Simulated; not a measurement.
**TaTiSi4: computed properties**

Level of theory: DFT PBE, scalar-relativistic, plane waves, PAW.

Plane waves to 420 eV, a k mesh through Γ of 10×10×10 on the computed 6-atom cell and Gaussian smearing (0.10 eV); no spin polarisation.

The structure is relaxed at this level of theory with its symmetry kept, and needn't be the ground state of this composition.

Space group F222 (No. 22), orthorhombic, a = 4.813 Å, b = 8.328 Å, c = 8.635 Å. Around Ti lie 10 Si at 2.58–2.88 Å and 4 Ta at 3.23 Å; Ta has 4 Si at 2.60 Å, 6 Si at 2.75–2.83 Å and 4 Ti at 3.23 Å; Si on its first site is surrounded by 3 Si at 2.53–2.57 Å, 2 Ta at 2.60 Å, 3 Ti at 2.73–2.88 Å, 2 Si at 2.89 Å and 4 Si at 3.20–3.27 Å; Si on its second site has 3 Si at 2.53–2.68 Å, 2 Ti at 2.58 Å, 3 Ta at 2.75–2.83 Å, 2 Si at 2.83 Å and 4 Si at 3.20–3.27 Å.

```json
{
 "Volume per atom": "97.3 bohr³",
 "Formation energy from the elements' standard states (uncorrected)": "-0.522 eV/atom",
 "Kohn–Sham band gap": "none (metal)",
 "Density of states at the Fermi level": "1.3 states/eV per cell",
 "Orbital (Löwdin) character within 0.5 eV of the Fermi level": "Ti 3d 38 %, Ta 5d 27 %, Si 3p 25 %, unprojected 5 %",
 "Bader charge by site (e)": "Ti (1 in the cell) 1.18, Ta (1 in the cell) 0.79, Si (2 in the cell) -0.49, Si (2 in the cell) -0.50"
}
```

Spin-orbit coupling is left out, which matters for the bands of heavy elements.

The cell was found from a structure generator's guess, not taken from experiment. Löwdin shares on free-atom orbitals overweight diffuse shells.

Wall times with 6 atoms in the input, where recorded: PBE single point, 3.8 min; PBE cell relaxation, 5.7 min. They ran on one thread of Arm Neoverse V2. Launch command: `dft run input.yaml --threads 1 --pin off --max-ram 2560MiB --backend cpu --events-out ev --progress --plain --runs-dir out`. Each time covers all that its run computed. The hosts were shared, and the program was a development build.
